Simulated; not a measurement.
Method: DFT PBE, scalar-relativistic, plane waves, PAW. Settings: cutoff 420 eV, Γ-centred meshes spaced at most about 0.3 Å⁻¹, and about 0.25 Å⁻¹ or finer for metals (2π included), Gaussian smearing. No spin polarisation.

Each guess is relaxed in cell and atoms at zero pressure, on a coarse mesh first where it starts far from rest and then on a converged one. The steps can't lower the symmetry of the start, but it can rise. Energies are static (0 K, no zero-point motion).

Two unrelaxed guesses for Li3SiN2:

A.

```
Li Si N
1.0
     4.79197    0.00000    0.00000
    -2.39599    4.14997    0.00000
     0.00000    0.00000    3.53322
Li Si N
3 1 2
Direct
  0.50000 0.50000 0.50000
  0.50000 0.00000 0.50000
  0.00000 0.50000 0.50000
  0.00000 0.00000 0.00000
  0.66667 0.33333 0.00000
  0.33333 0.66667 0.00000
```

B.

```
Li Si N
1.0
     3.28204    0.00000    0.00000
     0.00000    3.28204    0.00000
     0.00000    0.00000    7.04650
Li Si N
3 1 2
Cartesian
  1.6410 1.6410 4.7944
  1.6410 1.6410 2.2521
  1.6410 1.6410 0.0000
  0.0000 0.0000 3.5232
  0.0000 1.6410 3.5232
  1.6410 0.0000 3.5232
```

**Question.** Where do they end, and which end is lower?

**Answer.** B ends lower, by 0.45 eV/atom. A: P6/mmm at 11.7 Å³/atom → P6/mmm at 8.9 Å³/atom; B: P4/mmm at 12.7 Å³/atom → P4/mmm at 18.3 Å³/atom. Counting N atoms around Li and Si (those within 1.25 times the shortest such distance or 1.15 times the sum of covalent radii, 1.27 where that leaves under three; the shortest distance is added where it exceeds 1.18 times the sum of covalent radii; a slash parts the counts of unlike sites), the end of A has Li 4, Si 6 from 2.6 Å and the end of B has Li 4/8 from 4.7 Å, Si 4. End of A. Conventional cell: a = 4.443 Å, c = 3.141 Å. Li has 4 N at 2.03 Å, 4 Li at 2.22 Å and 4 Si at 2.72 Å; around Si lie 6 N at 2.57 Å and 12 Li at 2.72 Å; around N lie 6 Li at 2.03 Å, 3 N at 2.57 Å and 3 Si at 2.57 Å. End of B. Conventional cell: a = 3.552 Å, c = 8.719 Å. Li on a site of symmetry 4mm is surrounded by 4 N at 2.09 Å, 1 Li at 2.19 Å, 4 Si at 2.74 Å and 1 Li at 3.26 Å; Si has 4 N at 1.78 Å; N has 2 Si at 1.78 Å and 4 Li at 2.09 Å; 1 more site not described.

Ends held by symmetry can be saddle points. Neither end is the lowest form computed: that has space group P1 (No. 1) and lies 0.50 eV/atom below the better end. Weakly bound directions are ill-defined at this level, which has no dispersion term (P4/mmm), and this can change margins and order among such cells. In P4/mmm, P6/mmm an odd number of electrons in the primitive cell allows no gap without spin; a larger cell or a magnetic state could open one. Some types were kept out of the candidates beforehand, so the set may lack a known form.
